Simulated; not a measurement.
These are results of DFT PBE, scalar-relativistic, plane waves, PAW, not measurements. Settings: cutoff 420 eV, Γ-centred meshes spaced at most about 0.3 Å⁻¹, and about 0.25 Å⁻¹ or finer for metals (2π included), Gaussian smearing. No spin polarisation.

All energies are static (0 K, no zero-point motion).

**Question.** Order these relaxed structures of SiGeTe2S2 by energy, lowest first, with the energy over the lowest of them.
A.

```cif
data_structure
_symmetry_space_group_name_H-M 'P4/mmm'
_symmetry_Int_Tables_number 123
_cell_length_a 4.9602
_cell_length_b 4.9602
_cell_length_c 8.6514
_cell_angle_alpha 90.000
_cell_angle_beta 90.000
_cell_angle_gamma 90.000
_cell_volume 212.86
loop_
_atom_site_label
_atom_site_type_symbol
_atom_site_symmetry_multiplicity
_atom_site_Wyckoff_symbol
_atom_site_fract_x
_atom_site_fract_y
_atom_site_fract_z
_atom_site_occupancy
Si1 Si 1 d 0.50000 0.50000 0.50000 1
Ge1 Ge 1 b 0.00000 0.00000 0.50000 1
Te1 Te 2 g 0.00000 0.00000 0.84489 1
S1 S 2 e 0.00000 0.50000 0.50000 1
```

B.

```cif
data_structure
_symmetry_space_group_name_H-M 'P6/mmm'
_symmetry_Int_Tables_number 191
_cell_length_a 4.4697
_cell_length_b 4.4697
_cell_length_c 10.5099
_cell_angle_alpha 90.000
_cell_angle_beta 90.000
_cell_angle_gamma 120.000
_cell_volume 181.84
loop_
_atom_site_label
_atom_site_type_symbol
_atom_site_symmetry_multiplicity
_atom_site_Wyckoff_symbol
_atom_site_fract_x
_atom_site_fract_y
_atom_site_fract_z
_atom_site_occupancy
Si1 Si 1 a 0.00000 0.00000 0.00000 1
Ge1 Ge 1 b 0.00000 0.00000 0.50000 1
Te1 Te 2 e 0.00000 0.00000 0.73861 1
S1 S 2 c 0.33333 0.66667 0.00000 1
```

C.

```cif
data_structure
_symmetry_space_group_name_H-M 'P4/mmm'
_symmetry_Int_Tables_number 123
_cell_length_a 5.6472
_cell_length_b 5.6472
_cell_length_c 4.9103
_cell_angle_alpha 90.000
_cell_angle_beta 90.000
_cell_angle_gamma 90.000
_cell_volume 156.59
loop_
_atom_site_label
_atom_site_type_symbol
_atom_site_symmetry_multiplicity
_atom_site_Wyckoff_symbol
_atom_site_fract_x
_atom_site_fract_y
_atom_site_fract_z
_atom_site_occupancy
Si1 Si 1 c 0.50000 0.50000 0.00000 1
Ge1 Ge 1 d 0.50000 0.50000 0.50000 1
Te1 Te 2 f 0.00000 0.50000 0.00000 1
S1 S 2 g 0.00000 0.00000 0.30217 1
```

D.

```cif
data_structure
_symmetry_space_group_name_H-M 'P4/mmm'
_symmetry_Int_Tables_number 123
_cell_length_a 3.4298
_cell_length_b 3.4298
_cell_length_c 13.4775
_cell_angle_alpha 90.000
_cell_angle_beta 90.000
_cell_angle_gamma 90.000
_cell_volume 158.54
loop_
_atom_site_label
_atom_site_type_symbol
_atom_site_symmetry_multiplicity
_atom_site_Wyckoff_symbol
_atom_site_fract_x
_atom_site_fract_y
_atom_site_fract_z
_atom_site_occupancy
Si1 Si 1 c 0.50000 0.50000 0.00000 1
Ge1 Ge 1 a 0.00000 0.00000 0.00000 1
Te1 Te 2 g 0.00000 0.00000 0.21259 1
S1 S 2 e 0.50000 0.00000 0.50000 1
```

**Answer.** A (0 meV/atom), C (71 meV/atom), D (89 meV/atom), B (229 meV/atom). Forms: A P4/mmm; C P4/mmm; D P4/mmm; B P6/mmm. A holds Te–Te pairs (shortest 2.68 Å); C holds S–S pairs (shortest 1.94 Å) (bonds between like non-metal atoms; other contacts aren't counted). All come from invented guesses. The lowest form computed isn't among them: it has space group I4/mmm (No. 139), 23.2 Å³/atom and lies 0.36 eV/atom below the best shown. Even the lowest of the cells shown lies +0.40 eV/atom against the elements.

The k mesh leaves some 4 meV/atom of noise in the energy of each metallic cell. Weakly bound directions are ill-defined at this level, which has no dispersion term (P4/mmm at 26.4 Å³/atom), and this can change margins and order among such cells. These runs have no spin–orbit coupling, which can matter for Te. Cells relaxed within their symmetry can be saddle points. Some candidate types were left out of the draw beforehand, so a known form may be missing.
